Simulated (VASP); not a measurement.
## CuO: atomic charges with PBE

Crystal: CuO.

```xyz
2
Lattice="2.8363 0.0000 0.0000 -1.4182 2.4563 0.0000 0.0000 0.0000 2.7681" Properties=species:S:1:pos:R:3 pbc="T T T"
Cu    0.0000    0.0000    0.0000
O     1.4182    0.8188    1.3841
```

Measurements of this composition are mostly on another form, of space group No. 15.

| Quantity | Value |
| --- | --- |
| Program | VASP 6.6.1 |
| Task | atomic charges |
| Functional | PBE |
| Potentials or basis | VASP PAW PBE potentials, release 64 (Cu, O) |
| Cutoff | 520 eV |
| k mesh | 11 × 11 × 10 |
| Occupations | gaussian, width 0.02 eV |
| Spin | no spin polarisation |
| Further INCAR settings | ALGO = Normal; EDIFF = 1e-06 |

```yaml
Pressure: -0.5 GPa
Band_gap_on_the_k_mesh: none (metal or under the smearing width)
Valence_electrons_inside_the_program's_atomic_spheres: Cu 9.77; O 4.90
```

Stress tensor (GPa, compression positive):
```
 2.91  0.00  0.00
 0.00  2.91  0.00
 0.00  0.00 -7.46
```

Levels at points of the mesh, in eV from the Fermi level:
```
           k point  band 7  band 8  band 9  band 10  band 11  band 12
(0.00, 0.00, 0.00)   -1.73   -0.12   -0.12     1.11    15.18    16.69
(0.00, 0.00, 0.50)   -1.51   -0.18   -0.18     7.16     7.65    21.05
```

It took 11 s on 1 thread of Intel(R) Xeon(R) 6975P-C (Granite Rapids), on a shared host, peak memory 0.15 GiB.

Caveat: an odd number of electrons without spin polarisation forces a metal; a magnetic or distorted state may lie lower; the run has no spin polarisation; semilocal functionals often make such compounds metallic where correlation or magnetic order opens a gap, which also shifts bond lengths. With open d or f shells a metallic result of PBE can be an artefact of self-interaction; +U or a hybrid may open a gap.
